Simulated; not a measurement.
Level of theory: DFT PBE, scalar-relativistic, plane waves, PAW. All cells share a 420 eV cutoff and Γ-centred k meshes spaced at most about 0.3 Å⁻¹ (about 0.25 or finer for metals, 2π included). No spin polarisation.

Each guess is relaxed in cell and atoms at zero pressure, on a coarse mesh first where it starts far from rest and then on a converged one. The steps can't lower the symmetry of the start, but it can rise. Energies are static (0 K, no zero-point motion).

Two unrelaxed guesses for B3Rh:

Guess 1.

```
B Rh
1.0
     2.86494    0.00000    0.00000
    -1.43247    2.48111    0.00000
     0.00000    0.00000    5.49321
B Rh
3 1
Direct
  0.33333 0.66667 0.00000
  0.66667 0.33333 0.00000
  0.00000 0.00000 0.00000
  0.00000 0.00000 0.50000
```

Guess 2.

```
B Rh
1.0
     3.28157    0.00000    0.00000
     0.00000    3.28157    0.00000
     0.00000    0.00000    3.28157
B Rh
3 1
Direct
  0.50000 0.00000 0.50000
  0.00000 0.50000 0.50000
  0.50000 0.50000 0.00000
  0.00000 0.00000 0.00000
```

Question: Which guess leads to the lower structure, and by how much?

Answer: Guess 1 ends lower, by 219 meV/atom. Guess 1: P6/mmm at 9.8 Å³/atom → P6/mmm at 8.8 Å³/atom; Guess 2: Pm-3m at 8.8 Å³/atom → Pm-3m (Cu3Au (L1_2) type) at 8.1 Å³/atom. Counting B atoms around Rh (those within 1.25 times the shortest such distance or 1.15 times the sum of covalent radii), the end of guess 1 has Rh 2 and the end of guess 2 has Rh 12. The end of guess 1 holds B–B nets (shortest 1.76 Å); in the end of guess 2 the shortest B–B distance is 2.26 Å. End of guess 1. Conventional cell: a = 3.051 Å, c = 4.345 Å. B on a site of symmetry -6m2 is surrounded by 6 B at 1.76 Å; around B on a site of symmetry 6/mmm lie 6 B at 1.76 Å and 2 Rh at 2.17 Å; Rh is surrounded by 2 B at 2.17 Å. End of guess 2. Conventional cell: a = 3.192 Å. B is surrounded by 4 Rh at 2.26 Å and 8 B at 2.26 Å; Rh has 12 B at 2.26 Å.

Ends held by symmetry can be saddle points. Neither end is the lowest form computed: that has space group P-6m2 (No. 187) and lies 0.76 eV/atom below the better end. Even the lowest of the cells shown lies +0.65 eV/atom against the elements. Some candidate types were left out of the draw beforehand, so a known form may be missing.
